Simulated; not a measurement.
# TiSi2Ni: stable or not

The cell was found from a structure generator's guess, not taken from experiment.

Level of theory: DFT PBE, scalar-relativistic, plane waves, PAW. The final run on the 8-atom cell used 420 eV, a Γ-centred 10×8×8 mesh, 0.10 eV smearing and no spin polarisation.

```
CELL_PARAMETERS angstrom
3.80803 0.00000 0.00000
0.00000 5.52446 0.00000
0.00000 0.00000 4.98721
ATOMIC_POSITIONS crystal
Ti 0.50000 0.58928 0.36387
Ti 0.00000 0.41072 0.86387
Si 0.00000 0.27064 0.35493
Si 0.50000 0.72936 0.85493
Si 0.00000 0.84749 0.14715
Si 0.50000 0.15251 0.64715
Ni 0.50000 0.10202 0.13404
Ni 0.00000 0.89798 0.63404
```

The zero of energy is the elements' standard structures at the same level; no fitted shifts are applied.

Problem. These tests were run: energy against the elements; random kick, then relaxation without symmetry; phonons on a 2×1×2 q mesh. What do they show?

Solution.

```
                                         test                         result
                  energy against the elements                  −0.55 eV/atom
random kick, then relaxation without symmetry                        returns
                    phonons on a 2×1×2 q mesh  no imaginary mode on the mesh
```

It fails none of these tests. Other phases of the system weren't compared here, so this isn't yet thermodynamic stability.

Trial moments died out on the coarse mesh, so the last step has no spin; another magnetic start might hold. The kick test ran on a coarse mesh. The run for the phonons used a 10×8×8 k mesh and Fermi–Dirac smearing of 0.15 eV.

Wall time of the runs, where recorded: PBE single point (8 atoms), 31 s; PBE cell relaxation (2 runs, 8 atoms), 2.3 to 7 min each; PBE phonon run, 48 min. They ran on 4 threads of Intel Xeon at 2.5 GHz (Skylake/Cascade Lake). Launch command: `dft run input.yaml --threads 4 --pin off --max-ram 8192MiB --backend cpu --events-out ev --progress --plain --runs-dir out`. The times give a sense of scale, and aren't a controlled comparison. The hosts were shared, so the times are rough. The program was a development build.
